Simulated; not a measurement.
SiO2 — ¹⁷O NMR of the central transition

Cell: a COD entry (perhaps calculated rather than measured), ions relaxed with PBE at fixed cell.

Space group Ima2 (No. 46); a = 10.2170, b = 7.9579, c = 4.9565 Å.

```csv
site,Wyckoff,site symmetry,x,y,z
Si,8c,1,0.8972,0.3580,0.5002
O5,8c,1,0.9194,0.1911,0.3153
O9,4b,m..,0.7500,0.4317,0.4544
O11,4a,..2,0.5000,0.0000,0.9093
```

One atom of each set is listed; the run and its k-mesh use a cell of 12 atoms with edges of 6.93, 6.93, 6.93 Å.

The numbers come from a DFT calculation (r2SCAN, plane waves and PAW (field gradients read without the response of the frozen cores, which leaves them typically 4 to 6 % off), scalar-relativistic, 500 eV cutoff, Γ-centred 5×5×5 k-points, Fermi–Dirac smearing 0.02 eV).

¹⁷O has I = 5/2 and Q = -25.58 mb (Pyykkö 2018); at 16.4 T its Larmor frequency is ν₀ = 94.7 MHz. Only the quadrupole interaction is simulated: positions count from each site's isotropic chemical shift, and J coupling is left out, as are shift anisotropy and dipolar coupling, which fast spinning averages.

(1) Give C_Q, η, the quadrupolar product P_Q = |C_Q|(1 + η²/3)^½, the second-order isotropic shift and the breadth of the pattern (fast magic-angle spinning) for each O site.

Answers

(1) 

```csv
site,first shell,C_Q (MHz),η,P_Q (MHz),δ_QIS (ppm),breadth (kHz)
O5,"2 Si at 1.63 Å, angle 136°",-5.62,0.32,5.71,-21.8,4.75
O9,"2 Si at 1.63 Å, angle 135°",-5.45,0.35,5.56,-20.7,4.52
O11,"2 Si at 1.61 Å, angle 147°",-6.04,0.18,6.07,-24.6,5.25
```

δ_QIS = −(ν_Q²/30ν₀²)[I(I+1) − 3/4](1 + η²/3) × 10⁶ ppm with ν_Q = 3|C_Q|/[2I(2I−1)]; it falls as 1/B₀² in ppm, and the breadth as 1/B₀ in kHz.

At O5, O9 and O11 V_zz runs parallel to the line that joins its two neighbours (within 1°) in each case.

The largest force is 0.4 eV/Å, so the atoms aren't at the calculated equilibrium and relaxing them would move these values.

The run behind this (12 atoms in its input) took 16 s of wall time on one thread of AMD EPYC 9R45 (Zen 5), with a peak memory of 1.1 GiB. The command was `dft run input.yaml --threads 1 --pin off --max-ram 3072MiB --backend cpu --events-out ev --progress --plain --runs-dir out`. The host was shared with other jobs. The program was a development build.
